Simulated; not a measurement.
Method: DFT PBE, scalar-relativistic, plane waves, PAW. Settings: cutoff 420 eV, Γ-centred meshes spaced at most about 0.3 Å⁻¹, and about 0.25 Å⁻¹ or finer for metals (2π included), Gaussian smearing. No spin polarisation.

Each guess is relaxed in cell and atoms at zero pressure, on a coarse mesh first where it starts far from rest and then on a converged one. The steps can't lower the symmetry of the start, but it can rise. Energies are static (0 K, no zero-point motion).

Two unrelaxed guesses for SiC₄:

Guess 1.

```yaml
crystal:
  lattice:
    - [1.68813, 0.97464, 5.51340]
    - [-1.68813, 0.97464, 5.51340]
    - [0.00000, -1.94928, 5.51340]
  atoms:
    - { symbol: Si, position: [0.00000, 0.00000, 0.00000] }
    - { symbol: C, position: [0.62500, 0.62500, 0.62500] }
    - { symbol: C, position: [0.12500, 0.12500, 0.12500] }
    - { symbol: C, position: [0.87500, 0.87500, 0.87500] }
    - { symbol: C, position: [0.37500, 0.37500, 0.37500] }
```

Guess 2.

```yaml
crystal:
  lattice:
    - [-1.92298, 1.92298, 3.67424]
    - [1.92298, -1.92298, 3.67424]
    - [1.92298, 1.92298, -3.67424]
  atoms:
    - { symbol: Si, position: [0.08999, 0.08999, 0.00000] }
    - { symbol: C, position: [0.07017, 0.07017, 0.61841] }
    - { symbol: C, position: [0.45177, 0.45177, 0.38159] }
    - { symbol: C, position: [0.07017, 0.45177, 0.00000] }
    - { symbol: C, position: [0.45177, 0.07017, 0.00000] }
```

Question: Which guess leads to the lower structure, and by how much?

Answer: Guess 2 ends lower, by 0.51 eV/atom. Guess 1: R-3m at 10.9 Å³/atom → R-3m at 11.8 Å³/atom; Guess 2: I4mm at 10.9 Å³/atom → I4/mmm at 12.9 Å³/atom. Counting C atoms around Si (those within 1.25 times the shortest such distance or 1.15 times the sum of covalent radii, 1.27 where that leaves under three), the end of guess 1 has Si 6 and the end of guess 2 has Si 4. The end of guess 1 holds C–C nets (shortest 1.52 Å); the end of guess 2 holds C–C units of three or more atoms (shortest 1.46 Å). End of guess 1. Conventional cell: a = 2.640 Å, c = 29.420 Å. Around Si lie 6 C at 1.90 Å; C on its first site is surrounded by 3 Si at 1.90 Å; around C on its second site lie 3 C at 1.52 Å. End of guess 2. Conventional cell: a = 4.135 Å, c = 7.544 Å. Si is surrounded by 4 C at 1.89 Å; around C lie 2 C at 1.46 Å and 1 Si at 1.89 Å.

Ends held by symmetry can be saddle points. Neither end is the lowest form computed: that has space group P6_3/mmc (No. 194) and lies 0.96 eV/atom below the better end. Even the lowest of the cells shown lies +1.16 eV/atom against the elements. Weakly bound directions are ill-defined at this level, which has no dispersion term (I4/mmm, R-3m), and this can change margins and order among such cells. Some types were kept out of the candidates beforehand, so the set may lack a known form.
